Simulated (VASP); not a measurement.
# WSe2 in VASP: notebook

The runs below take WSe2 through single point, with PBE.

Program: VASP 6.6.1. These are calculated values, not measurements. Logs are shortened: lines on timing, memory, paths and dates and some standing lists are left out, and cuts for length are marked.

## 1. The slab as given

The cell holds a slab with vacuum, 6 atoms: a = 3.287 Å, b = 3.287 Å, c = 26.184 Å, α = 90.00°, β = 90.00°, γ = 60.00°.

The cell was built by a generator and needn't be a form met in nature.

## 2. Single point, PBE

INCAR reads:

```
PREC = Accurate
ENCUT = 500
EDIFF = 1E-7
ISMEAR = 0
SIGMA = 0.05
LREAL = F
LASPH = T
NELM = 100
ALGO = Normal
ISIF = 2
LWAVE = F
LCHARG = F
LDIPOL = T
IDIPOL = 3
DIPOL = 0.5 0.5 0.500
GGA = PE
NBANDS = 27
LVHAR = T
LVACPOTAV = T
```

KPOINTS reads:

```
Automatic mesh
0
Gamma
  18 18 1
```

POSCAR reads:

```
WSe2                                    
1.0
    3.2870051579     -0.0000000152     -0.0000000000
    1.6435025555      2.8466299420      0.0000000000
    0.0000000000      0.0000000000     26.1838419647
  Se              W             
     4     2
Direct
     0.9999999990000035    0.9999999990000035    0.3135900610639187
     0.9999999990000035    0.9999999990000035    0.4423029765754261
     0.6666666650000010    0.6666666650000010    0.5581297828209655
     0.6666666650000010    0.6666666650000010    0.6868713230531627
     0.3333333320000023    0.3333333320000023    0.3780126781640550
     0.9999999979999998    0.9999999979999998    0.6224856466224692
```

Potentials or basis: VASP PAW PBE potentials, release 64 (Se, W).

The run is started by

```console
cat potpaw_PBE.64/Se/POTCAR potpaw_PBE.64/W/POTCAR > POTCAR
mpirun -np 1 vasp_std > vasp.out
```

OUTCAR:

```text
PREC = Accurate
   ENCUT = 500
   EDIFF = 1E-7
   ISMEAR = 0
   LREAL = F
   LASPH = T
   NELM = 100
   ISIF = 2
   GGA = PE

 ion  position               nearest neighbor table
   1  1.000  1.000  0.314-   5 2.54   5 2.54   5 2.54
   2  1.000  1.000  0.442-   5 2.54   5 2.54   5 2.54
   3  0.667  0.667  0.558-   6 2.54   6 2.54   6 2.54
   4  0.667  0.667  0.687-   6 2.54   6 2.54   6 2.54
   5  0.333  0.333  0.378-   2 2.54   2 2.54   2 2.54   1 2.54   1 2.54   1 2.54
   6  1.000  1.000  0.622-   3 2.54   3 2.54   3 2.54   4 2.54   4 2.54   4 2.54

  LATTYP: Found a hexagonal cell.
 ALAT       =     3.2870051227
 C/A-ratio  =     7.9658658832

  Lattice vectors:

 A1 = (  -1.6435025555,  -2.8466299420,   0.0000000000)
 A2 = (   3.2870051579,  -0.0000000152,   0.0000000000)
 A3 = (   0.0000000000,   0.0000000000,  26.1838419647)

Analysis of symmetry for initial positions (statically):
=====================================================================
 Subroutine PRICEL returns:
 Original cell was already a primitive cell.

 Routine SETGRP: Setting up the symmetry group for a
 hexagonal supercell.

 Subroutine GETGRP returns: Found  6 space group operations
 (whereof  6 operations were pure point group operations)
 out of a pool of 24 trial point group operations.

The static configuration has the point symmetry C_3v.

Analysis of symmetry for dynamics (positions and initial velocities):
=====================================================================
 Subroutine PRICEL returns:
 Original cell was already a primitive cell.

 Routine SETGRP: Setting up the symmetry group for a
 hexagonal supercell.

 Subroutine GETGRP returns: Found  6 space group operations
 (whereof  6 operations were pure point group operations)
 out of a pool of 24 trial point group operations.

The dynamic configuration has the point symmetry C_3v.

 Subroutine INISYM returns: Found  6 space group operations
 (whereof  6 operations are pure point group operations),
 and found     1 'primitive' translations

----------------------------------------------------------------------------------------

                                     Primitive cell

  volume of cell :     244.9993

  direct lattice vectors                    reciprocal lattice vectors
     3.287005158 -0.000000015  0.000000000     0.304228302 -0.175646291  0.000000000
     1.643502556  2.846629942  0.000000000     0.000000002  0.351292587  0.000000000
     0.000000000  0.000000000 26.183841965     0.000000000  0.000000000  0.038191492

  length of vectors
     3.287005158  3.287005123 26.183841965     0.351292584  0.351292587  0.038191492

  position of ions in fractional coordinates (direct lattice)
     0.999999999  0.999999999  0.313590061
     0.999999999  0.999999999  0.442302977
     0.666666665  0.666666665  0.558129783
     0.666666665  0.666666665  0.686871323
     0.333333332  0.333333332  0.378012678
     0.999999998  0.999999998  0.622485647

  ion indices of the primitive-cell ions
   primitive index   ion index
                 1           1
                 2           2
                 3           3
                 4           4
                 5           5
                 6           6

----------------------------------------------------------------------------------------

 KPOINTS: Automatic mesh

Automatic generation of k-mesh.
 Grid dimensions read from file:
 generate k-points for:   18   18    1

 Generating k-lattice:

  Cartesian coordinates                     Fractional coordinates (reciprocal lattice)
     0.016901572 -0.009758127  0.000000000     0.055555556  0.000000000  0.000000000
     0.000000000  0.019516255  0.000000000     0.000000000  0.055555556  0.000000000
     0.000000000  0.000000000  0.038191492     0.000000000  0.000000000  1.000000000

  Length of vectors
     0.019516255  0.019516255  0.038191492

  Shift w.r.t. Gamma in fractional coordinates (k-lattice)
     0.000000000  0.000000000  0.000000000

 Subroutine IBZKPT returns following result:
 ===========================================

 Found     37 irreducible k-points:

 Following reciprocal coordinates:
            Coordinates               Weight
  0.000000  0.000000  0.000000      1.000000
  0.055556  0.000000  0.000000      6.000000
  0.111111  0.000000  0.000000      6.000000
  0.166667  0.000000  0.000000      6.000000
  0.222222  0.000000  0.000000      6.000000
  0.277778  0.000000  0.000000      6.000000
[... 16 lines left out ...]
  0.444444  0.111111  0.000000     12.000000
  0.500000  0.111111  0.000000     12.000000
 [... further k-points ...]
   k-points           NKPTS =     37   k-points in BZ     NKDIM =     37   number of bands    NBANDS=     27
   number of dos      NEDOS =    301   number of ions     NIONS =      6
   total plane-waves  NPLWV = 110592
   dimension x,y,z NGX =    24 NGY =   24 NGZ =  192
   dimension x,y,z NGXF=    48 NGYF=   48 NGZF=  384
   ions per type =               4   2
   NGX,Y,Z   is equivalent  to a cutoff of  12.14, 12.14, 12.19 a.u.
   NGXF,Y,Z  is equivalent  to a cutoff of  24.28, 24.28, 24.38 a.u.
 SYSTEM =  unknown system
   PREC   = accura    normal or accurate (medium, high low for compatibility)
   ISTART =      0    job   : 0-new  1-cont  2-samecut
   ICHARG =      2    charge: 1-file 2-atom 10-const
   ISPIN  =      1    spin polarized calculation?
   LNONCOLLINEAR =      F non collinear calculations
   LSORBIT =      F    spin-orbit coupling
   LASPH  =      T    aspherical Exc in radial PAW
   ENCUT  =  500.0 eV  36.75 Ry    6.06 a.u.   5.99  5.99 47.74*2*pi/ulx,y,z
   NELM   =    100;   NELMIN=  2; NELMDL= -5     # of ELM steps
   EDIFF  = 0.1E-06   stopping-criterion for ELM
   LREAL  =      F    real-space projection
   EDIFFG = 0.1E-05   stopping-criterion for IOM
   NSW    =      0    number of steps for IOM
   IBRION =     -1    ionic relax: 0-MD 1-quasi-New 2-CG
   NFREE  =      0    steps in history (QN), initial steepest desc. (CG)
   ISIF   =      2    stress and relaxation
   ISYM   =      2    0-nonsym 1-usesym 2-fastsym
   POTIM  = 0.5000    time-step for ionic-motion
   TEBEG  =    0.0;   TEEND  =   0.0 temperature during run
   PSTRESS=    0.0 pullay stress
   NELECT =      36.0000    total number of electrons
   NUPDOWN=      -1.0000    fix difference up-down
   EMIN   =  10.00;   EMAX   =-10.00  energy-range for DOS
   EFERMI =   0.00;   METHOD = LEGACY
   ISMEAR =     0;   SIGMA  =   0.05  broadening in eV -4-tet -1-fermi 0-gaus
   EFERMI_NEDOS =   21; number of points for ismear=-14 and -15
   IALGO  =     38    algorithm
   IMIX   =      4    mixing-type and parameters
     AMIX     =   0.40;   BMIX     =  1.00
     AMIX_MAG =   1.60;   BMIX_MAG =  1.00
  volume/ion in A,a.u.               =      40.83       275.56
  Fermi-wavevector in a.u.,A,eV,Ry     =   0.863881  1.632499 10.153904  0.746291
  Thomas-Fermi vector in A             =   1.981896
   LORBIT       =      0    0 simple, 1 ext, 2 COOP (PROOUT), +10 PAW based schemes
   GGA     = PE    functional components
   LHFCALC =     F    Hartree Fock is set to
   AEXX    =    0.0000 exact exchange contribution
   IVDW    =     0    specifies the selected vdW correction
   LEPSILON=     F    determine dielectric tensor
   LRPA    =     F    only Hartree local field effects (RPA)
 non-spin polarized calculation
 Gauss-broadening in eV      SIGMA  =   0.05
  energy-cutoff  :      500.00
  volume of cell :      245.00
 maximum number of plane-waves:      6276
   NGX = 11   NGY = 11   NGZ = 95

 number of electron      35.9999995 magnetization

 dipolmoment           0.000000      0.000000     -0.003620 electrons x Angstroem

 Free energy of the ion-electron system (eV)
  ---------------------------------------------------
  ext. energy  EPLUGINS =         0.00000000
  ---------------------------------------------------
  free energy    TOTEN  =       -43.27027282 eV

  energy without entropy =      -43.27027282  energy(sigma->0) =      -43.27027282

 E-fermi :   0.3155     XC(G=0):  -5.6684

 val. band max:        0.0867100559   @ k =   0.0000   0.0000   0.0000
 cond. band min:       1.3935287048   @ k =   0.3333   0.1667   0.0000
 fundamental gap:      1.3068186490
 Fermi energy:         0.3155386616

 k-point     1 :       0.0000    0.0000    0.0000
  band No.  band energies     occupation
      1     -14.9718      2.00000
      2     -14.7947      2.00000
      3     -13.8118      2.00000
      4     -13.5583      2.00000
      5      -6.6596      2.00000
      6      -6.0167      2.00000
[... 19 lines left out ...]
     26       3.1263      0.00000
     27       4.3125      0.00000

 k-point     2 :       0.0556    0.0000    0.0000
  band No.  band energies     occupation
      1     -14.9261      2.00000
      2     -14.7491      2.00000
      3     -13.7851      2.00000
      4     -13.5342      2.00000
      5      -6.6001      2.00000
      6      -5.9573      2.00000
[... 19 lines left out ...]
     26       3.0930      0.00000
     27       4.4640      0.00000

 k-point     3 :       0.1111    0.0000    0.0000
  band No.  band energies     occupation
      1     -14.7912      2.00000
      2     -14.6149      2.00000
      3     -13.7064      2.00000
      4     -13.4637      2.00000
      5      -6.4269      2.00000
      6      -5.7849      2.00000
[... 594 lines left out ...]
      1     -13.1981      2.00000
      2     -13.0690      2.00000
      3     -12.8073      2.00000
      4     -12.6885      2.00000
      5      -5.9291      2.00000
      6      -5.8306      2.00000
[... 19 lines left out ...]
     26       4.2568      0.00000
     27       5.4221      0.00000

 k-point    24 :       0.5000    0.1111    0.0000
  band No.  band energies     occupation
      1     -12.9691      2.00000
      2     -12.8626      2.00000
      3     -12.6884      2.00000
      4     -12.5952      2.00000
      5      -6.2282      2.00000
      6      -6.1242      2.00000
[... 19 lines left out ...]
     26       4.1866      0.00000
     27       4.8443      0.00000

 [... further k-points ...]

------------------------ aborting loop because EDIFF is reached ----------------------------------------

  FORCE on cell =-STRESS in cart. coord.  units (eV):
  Direction    XX          YY          ZZ          XY          YZ          ZX
  --------------------------------------------------------------------------------------
  -------------------------------------------------------------------------------------
  Total        1.8952291      1.8952291      1.1488986     -0.0000000     -0.0000000     -0.0000000
  in kB       12.3938872     12.3938870      7.5132446     -0.0000002     -0.0000000     -0.0000000
  external PRESSURE =      10.7670062 kB  Pullay stress =       0.0000000 kB

 VOLUME and BASIS-vectors are now :
 -----------------------------------------------------------------------------
  energy-cutoff  :      500.00
  volume of cell :      245.00
      direct lattice vectors                 reciprocal lattice vectors
     3.287005158 -0.000000015  0.000000000     0.304228302 -0.175646291  0.000000000
     1.643502556  2.846629942  0.000000000     0.000000002  0.351292587  0.000000000
     0.000000000  0.000000000 26.183841965     0.000000000  0.000000000  0.038191492

 POSITION                                       TOTAL-FORCE (eV/Angst)
 -----------------------------------------------------------------------------------
      4.93051      2.84663      8.21099        -0.000000     -0.000000     -0.032541
      4.93051      2.84663     11.58119         0.000000     -0.000000     -0.111874
      3.28701      1.89775     14.61398         0.000000      0.000000      0.111933
      3.28701      1.89775     17.98493         0.000000     -0.000000      0.033283
      1.64350      0.94888      9.89782        -0.000000     -0.000000     -0.079852
      4.93051      2.84663     16.29907         0.000000     -0.000000      0.079051
 -----------------------------------------------------------------------------------
    total drift:                                0.000009      0.000005      0.000047

  FREE ENERGIE OF THE ION-ELECTRON SYSTEM (eV)
  ---------------------------------------------------
  free  energy   TOTEN  =       -43.2702728163 eV

  energy  without entropy=      -43.2702728163  energy(sigma->0) =      -43.27027282

 vacuum level on the upper side and lower side of the slab         4.970         5.040
```

It took 3.4 min on 1 thread of Intel Xeon 6975P-C (Granite Rapids), shared host; peak memory 0.45 GiB.

What came out:

```yaml
Free_energy: -43.2703 eV
Largest_force: 0.112 eV/Å
Band_gap_on_the_k_mesh: 1.31 eV, indirect (least direct gap 1.58 eV)
Ionisation_potential_of_the_upper_face: 4.88 eV
```

Forces in eV/Å, atoms in the order of the input:
```
Se   0.000  0.000 -0.033
Se   0.000  0.000 -0.112
Se   0.000  0.000  0.112
Se   0.000  0.000  0.033
W    0.000  0.000 -0.080
W    0.000  0.000  0.079
```

Levels at points of the mesh, in eV from the valence-band top:
```csv
k point,band 16,band 17,band 18,band 19,band 20,band 21
"(0.00, 0.00, 0.00)",-1.29,-0.76,0.00,2.75,2.75,2.85
"(0.50, 0.00, 0.00)",-1.12,-1.11,-0.94,2.25,2.32,2.51
```

Caveat: spin-orbit coupling is left out, which moves the levels of the heavy elements.

(Part 1 of 2 ends here.)
